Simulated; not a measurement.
# TiMo: the cost of one run

Method: DFT PBE, scalar-relativistic, plane waves, PAW.

## 1. The starting structure

Symmetry: P4/mmm, No. 123, tetragonal system. The conventional cell has a = 3.955 Å, b = 3.955 Å, c = 2.072 Å, α = 90.00°, β = 90.00°, γ = 90.00°. Around Ti (site symmetry 4/mmm) lie 2 Ti at 2.07 Å. Mo (site symmetry 4/mmm) is surrounded by 2 Mo at 2.07 Å.

As a file:

```
CELL_PARAMETERS angstrom
3.95510 0.00000 0.00000
0.00000 3.95510 0.00000
0.00000 0.00000 2.07170
ATOMIC_POSITIONS crystal
Ti 0.00000 0.00000 0.00000
Mo 0.50000 0.50000 0.00000
```

Recipe of the guess: random cell by space group and Wyckoff sites (P4/mmm, No. 123). Lengths come from tabulated atomic sizes and are only a guess.

## 2. A first look at the guess

input.yaml reads:

```yaml
crystal:
  lattice:
    - [3.95510379, 0.0, 0.0]
    - [0.0, 3.95510379, 0.0]
    - [0.0, 0.0, 2.07170472]
  atoms:
    - { symbol: Ti, position: [0.0, 0.0, 0.0] }
    - { symbol: Mo, position: [0.5, 0.5, 0.0] }
basis:
  ecutwfc: 420
kpoints:
  mp_grid: { grid: [4, 4, 8] }
hamiltonian:
  xc: pbe
scf:
  occupations: { method: gaussian, width: 0.1 }
  lower_state_search: "off"
output:
  forces: true
  stress: true
  eigenvalues: true
```

Run with:

```sh
$ dft run input.yaml --threads 1 --pin off --max-ram 2560MiB --backend cpu --events-out ev --progress --plain --runs-dir out
```

**Question.** How long does this run take on 1 thread of Intel Xeon at 2.70GHz, shared host, and how much memory does it need?

About 2.4 s, with a peak of 0.32 GiB.
